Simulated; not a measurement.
A trial cell of Yb₂B₂Mo, before relaxation:

```cif
data_structure
_symmetry_space_group_name_H-M 'P 1'
_symmetry_Int_Tables_number 1
_cell_length_a 6.5611
_cell_length_b 6.5611
_cell_length_c 6.5611
_cell_angle_alpha 147.811
_cell_angle_beta 147.811
_cell_angle_gamma 46.164
_cell_volume 79.87
loop_
_atom_site_label
_atom_site_type_symbol
_atom_site_fract_x
_atom_site_fract_y
_atom_site_fract_z
_atom_site_occupancy
Yb1 Yb 0.65834 0.65834 0.00000 1
Yb2 Yb 0.34166 0.34166 0.00000 1
B1 B 0.85725 0.85725 0.00000 1
B2 B 0.14275 0.14275 0.00000 1
Mo1 Mo 0.00000 0.00000 0.00000 1
```

The calculation used an electronic-structure code, DFT PBE, scalar-relativistic, plane waves, PAW. Cutoff 420 eV, Gaussian smearing, Γ-centred meshes. Cell and atoms relax first on a coarse mesh and then on a finer one. In between, the cell is made exact in the group found at 0.06 Å. In metals the finer mesh still leaves noise of several meV/atom or more. The steps can't lower the symmetry of their start. No spin polarisation in the relaxation; trial moments died out in a coarse test.

A guess keeps its type if space group and coordination stay and the shape of the cell changes little (axis ratios within about 15 %, angles within 6°); the volume may change.

Question: Does this structure survive the relaxation?

Answer: It keeps its type. The symmetry stays I4/mmm (No. 139). The volume per atom grows by 14.4 %, from 16.0 to 18.3 Å³. The shortest distance goes from 1.72 Å (B–Mo) to 2.02 Å (B–Mo). The ratio c/a of the conventional cell changes by a factor of 1.09. Counting neighbours within 15 % of an atom's shortest distance, the start has B 1, Mo 2, Yb 5 and the end B 1, Mo 2, Yb 5.

The last run used a 14×14×14 mesh for its 5-atom cell and Gaussian smearing of 0.10 eV. The 4f shell of Yb is treated without a Hubbard U. Trial moments died out on the coarse mesh, so the last step has no spin; another magnetic start might hold. A structure relaxed within its symmetry needn't be a true minimum. Another cell of Yb2B2Mo relaxed alike, in P-3m1, lies 0.42 eV/atom lower, so this cell isn't the stable form at this level.

Wall-clock times with 5 atoms in the input, where recorded: PBE single point (2 runs), 14 to 84 s each; PBE cell relaxation (3 runs), 1.8 to 12 min each. They ran on one thread of Arm Neoverse N1. Launch command: `dft run input.yaml --threads 1 --pin off --max-ram 2560MiB --backend cpu --events-out ev --progress --plain --runs-dir out`. This isn't a like-for-like benchmark. The hosts were shared, and the program was a development build.
